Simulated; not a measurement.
ZrSi: electron density at the nuclei under pressure

```
CELL_PARAMETERS angstrom
0.00000 3.04320 3.04320
3.04320 0.00000 3.04320
3.04320 3.04320 0.00000
ATOMIC_POSITIONS crystal
Zr 0.00000 0.00000 0.00000
Si 0.25000 0.25000 0.25000
```

Atom numbers follow the list: Zr1, Si2.

The structure comes from a relaxation in the same program, started in the zincblende type, and has space group F-43m. Whether it is a known phase or the ground state wasn't checked.

These are results of an electronic-structure code, DFT, PBE, all-electron PAW with datasets made for the crystal, scalar-relativistic, not measurements.

Sampling and basis: a Γ-centred 10×10×10 k mesh, Fermi–Dirac smearing of 0.03 eV, cutoff 220 eV (chosen by the program for this cell), no spin polarisation.

The contact density is the mean electron density over the nuclear volume; its changes follow the s electrons' response to bonding and compression. Changes below are taken from the unscaled cell, where it is 490591 e/Å³ at Zr1, 12822.5 e/Å³ at Si2.

| V/V(cell) | P (GPa) | Δρ(0) Zr1 (e/Å³) | Δρ(0) Si2 (e/Å³) |
| --- | --- | --- | --- |
| 0.9405 | 4.0 | -0.01 | ? |
| 1.0000 | 0.0 | 0.00 | 0.00 |
| 1.0600 | -3.2 | ? | ? |

Question: What belongs in the row "0.9405", column "Δρ(0) Si2 (e/Å³)"?

Answer: 0.35.

Question: What belongs in the row "1.0600", column "Δρ(0) Si2 (e/Å³)"?

Answer: -0.18.

Question: Give the missing entry: row "1.0600", column "Δρ(0) Zr1 (e/Å³)".

Answer: -0.05.

The datasets are made afresh for each cell, so very small changes are uncertain.

Time and hardware: 3 timed runs behind this (inputs of 2 atoms) needed 7.7 to 14 s of wall time each, on one thread of Arm Neoverse V1. Launch command: `dft run input.yaml --threads 1 --pin off --max-ram 2048MiB --backend cpu --events-out ev --progress --plain --runs-dir out`. The hosts were shared with other jobs. The program was a development build.
